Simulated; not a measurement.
Theory: DFT PBE, scalar-relativistic, plane waves, PAW. All cells share a 420 eV cutoff and Γ-centred k meshes spaced at most about 0.3 Å⁻¹ (about 0.25 or finer for metals, 2π included). Spin is collinear in cells that carry moments; the others ran without spin or lost their moments.

All energies are static (0 K, no zero-point motion).

Question: Order these relaxed structures of Ba₂C by energy, lowest first, with the energy over the lowest of them.
1.
(parallel moments up to 0.8 μB)
```xyz
6
Lattice="7.6474 0.0000 0.0000 -3.8237 6.6229 0.0000 0.0000 0.0000 3.9555" Properties=species:S:1:pos:R:3 pbc="T T T"
Ba    1.9119    3.3114    0.0000
Ba    3.8237    0.0000    0.0000
Ba   -1.9119    3.3114    0.0000
Ba    0.0000    0.0000    1.9777
C     0.0000    4.4152    1.9777
C     3.8237    2.2076    1.9777
```

2.
(no moments)
```xyz
6
Lattice="-1.7953 1.7953 15.7223 1.7953 -1.7953 15.7223 1.7953 1.7953 -15.7223" Properties=species:S:1:pos:R:3 pbc="T T T"
Ba    0.0000    0.0000   14.1506
Ba    1.7953    0.0000    6.2895
Ba    1.7953    0.0000    9.4329
Ba    0.0000    0.0000   17.2940
C     0.0000    0.0000    0.0000
C     0.0000    1.7953    7.8612
```

3.
(no moments)
```xyz
3
Lattice="4.4598 0.0000 0.0000 0.0000 4.4598 0.0000 0.0000 0.0000 5.2230" Properties=species:S:1:pos:R:3 pbc="T T T"
Ba    0.0000    0.0000    0.0000
Ba    2.2299    2.2299    2.6115
C     0.0000    0.0000    2.6115
```

Answer: 2 (0 meV/atom), 3 (28 meV/atom), 1 (49 meV/atom). Forms: cell 2 I4_1/amd; cell 3 P4/mmm; cell 1 P6/mmm. Counting C atoms around Ba (those within 1.25 times the shortest such distance or 1.15 times the sum of covalent radii; the shortest distance is added where it is long for a bond; a slash parts the counts of unlike sites): cell 2 has Ba 4; cell 3 has Ba 2/4; cell 1 has Ba 4/6 from 4.4 Å. All come from invented guesses. The lowest form computed isn't among them: it has the anti-cadmium iodide type, space group P-3m1 (No. 164), 38.0 Å³/atom and lies 186 meV/atom below the best shown. Even the lowest of the cells shown lies +0.74 eV/atom against the elements.

For metals, differences of a few meV/atom aren't resolved. Another magnetic order may lie lower. Cells relaxed within their symmetry can be saddle points. Some candidate types were left out of the draw beforehand, so a known form may be missing.
